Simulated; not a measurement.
## Ni, bcc: geometry optimisation

All numbers below come from DFT, RPBE, plane waves (420 eV) with PAW, scalar-relativistic. The PAW files were generated under PBE, with cores re-solved for the functional.

k-point mesh 16×16×16, Fermi-Dirac smearing 0.1 eV, no spin polarisation. Cell and atoms relax.

Starting structure:

```yaml
crystal:
  lattice:
    - [-1.3984527048, 1.3984527048, 1.3984527048]
    - [1.3984527048, -1.3984527048, 1.3984527048]
    - [1.3984527048, 1.3984527048, -1.3984527048]
  atoms:
    - { symbol: Ni, position: [0.0, 0.0, 0.0] }
hamiltonian:
  xc: rpbe
  pseudopotentials:
    kind: paw
    paw:
      Ni: "pseudopotentials/Ni.paw"
basis:
  ecutwfc: 420
  fft_grid_basis: typed
kpoints:
  mp_grid: { grid: [16, 16, 16], shift: [0, 0, 0] }
magnetization:
  spin_polarized: false
scf:
  occupations: { method: fermi_dirac, width: 0.1 }
relax:
  max_steps: 60
  f_tol: 0.01
  cell: {}
```

Problem. What cell does the relaxation end in?

Solution. Im-3m with a = 2.823 Å; 11.25 Å³ per atom against 10.94 at the start (2.8 %).

Problem. How much energy does the relaxation gain?

Solution. 4.8 meV per atom.

Spin polarisation is off here; a magnetic state may lie lower.

Cost: the RPBE relaxation behind this took 2.1 s of wall time on 2 threads (processor not recorded). The program was a development build.
